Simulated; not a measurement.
SnS:

```
Sn S
1.0
     1.85431   -2.65031    0.00000
     1.85431    2.65031    0.00000
     0.00000    0.00000    5.19418
Sn S
1 1
Direct
  0.00000 0.00000 0.00000
  0.50000 0.50000 0.50000
```

The cell was built by a generator and needn't be a form met in nature.

- Program: an electronic-structure code
- Task: relaxation of cell and atoms
- Functional: BLYP
- Dispersion: D4
- Potentials or basis: built-in PAW
- Cutoff: 420 eV (not typed: the program's choice for these potentials)
- k mesh: 9 × 9 × 5
- Occupations: fermi-dirac, width 0.05 eV
- Spin: no spin polarisation

At the start: volume 25.53 Å³/atom.

**Question.** Where does the relaxation end?

**Answer.** It ends after 16 steps and the volume is 23.41 Å³/atom (-8.3 %); space group Cmmm (No. 65, to 0.05 Å).

The path:
| step | energy change (eV) | largest force (eV/Å) | volume (Å³) |
| --- | --- | --- | --- |
| 1 | 0.0000 | 0.0000 | 51.05 |
| 2 | -0.1609 | 0.0000 | 47.83 |
| 3 | -0.2957 | 0.0000 | 45.76 |
| 4 | -0.4889 | 0.0000 | 44.65 |
| 5 | -0.7170 | 0.0000 | 44.07 |
| 6 | -0.9151 | 0.0000 | 44.98 |
| 7 | -0.9847 | 0.0000 | 47.29 |
| 8 | -0.9960 | 0.0000 | 47.71 |
| 9 | -0.9983 | 0.0000 | 47.78 |
| 10 | -0.9998 | 0.0000 | 47.36 |
| 11 | -1.0005 | 0.0000 | 46.83 |
| 12 | -1.0006 | 0.0000 | 46.85 |
| 13 | -1.0036 | 0.0000 | 46.85 |
| 14 | -1.0038 | 0.0000 | 46.85 |
| 15 | -1.0038 | 0.0000 | 46.81 |
| 16 | -1.0038 | 0.0000 | 46.81 |

Final structure:
```
Sn S
1.0
     2.16424   -2.89832    0.00000
     2.16424    2.89832    0.00000
     0.00000    0.00000    3.73156
Sn S
1 1
Direct
  0.00000 0.00000 0.00000
  0.50000 0.50000 0.50000
```

Caveat: the plane-wave basis is chosen anew once the cell has moved, so the energies of steps on either side of that aren't comparable; pairwise dispersion overbinds metals, which lowers pressure and volume; the PAW data sets come from PBE, with cores solved anew for the run's functional, which leaves a small shift of forces and pressure.

The BLYP+D4 cell relaxation behind this (2 atoms in its input) took 34 s (wall time) on 2 threads of Intel Xeon Platinum 8259CL (Skylake/Cascade Lake), with a peak memory of 0.52 GiB. Launch command: `dft run input.yaml --threads 2 --pin off --max-ram 5632MiB --backend cpu --events-out ev --progress --plain --runs-dir out`. The host was shared with other jobs. The program was a development build.
